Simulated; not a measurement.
The calculation used DFT PBE, scalar-relativistic, plane waves, PAW. Settings: cutoff 420 eV, Γ-centred meshes spaced at most about 0.3 Å⁻¹, and about 0.25 Å⁻¹ or finer for metals (2π included), Gaussian smearing. No spin polarisation.

Each guess is relaxed in cell and atoms at zero pressure, on a coarse mesh first where it starts far from rest and then on a converged one. The steps can't lower the symmetry of the start, but it can rise. Energies are static (0 K, no zero-point motion).

Two unrelaxed guesses for In₂GeO₃:

A.

```xyz
6
Lattice="4.4110 0.0000 0.0000 0.0000 4.4110 0.0000 0.0000 0.0000 4.9034" Properties=species:S:1:pos:R:3 pbc="T T T"
In    0.0000    2.2055    2.4517
In    2.2055    0.0000    2.4517
Ge    2.2055    2.2055    2.4517
O     0.0000    0.0000    3.4887
O     0.0000    0.0000    1.4147
O     2.2055    2.2055    0.0000
```

B.

```xyz
6
Lattice="5.7025 0.0000 0.0000 -2.8512 4.9385 0.0000 0.0000 0.0000 3.3469" Properties=species:S:1:pos:R:3 pbc="T T T"
In    2.8513    1.6462    1.6735
In    0.0000    3.2924    1.6735
Ge    0.0000    0.0000    1.6735
O    -1.4256    2.4693    0.0000
O     1.4256    2.4693    0.0000
O     2.8512    0.0000    0.0000
```

Question: Which guess leads to the lower structure, and by how much?

Answer: B ends lower, by 0.55 eV/atom. A: P4/mmm at 15.9 Å³/atom → P4/mmm at 18.9 Å³/atom; B: P6/mmm at 15.7 Å³/atom → P6/mmm at 15.0 Å³/atom. The shortest distance is 1.42 Å (O–O) in the end of A and 2.26 Å (In–O) in the end of B. The end of A holds O–O pairs (shortest 1.42 Å, as in peroxide); in the end of B the shortest O–O distance is 2.93 Å. End of A. Conventional cell: a = 5.396 Å, c = 3.897 Å. In has 2 Ge at 2.70 Å and 4 O at 2.79 Å; Ge is surrounded by 2 O at 1.95 Å and 4 In at 2.70 Å; O on a site of symmetry 4mm has 1 O at 1.42 Å, 1 O at 2.48 Å and 4 In at 2.79 Å; 1 more site not described. End of B. Conventional cell: a = 5.951 Å, c = 2.935 Å. In is surrounded by 6 O at 2.26 Å; around Ge lie 2 Ge at 2.93 Å and 12 O at 3.32 Å; around O lie 4 In at 2.26 Å, 6 O at 2.93–2.98 Å and 4 Ge at 3.32 Å.

Ends held by symmetry can be saddle points. Neither end is the lowest form computed: that has space group P-3m1 (No. 164) and lies 236 meV/atom below the better end. Some candidate types were left out of the draw beforehand, so a known form may be missing.
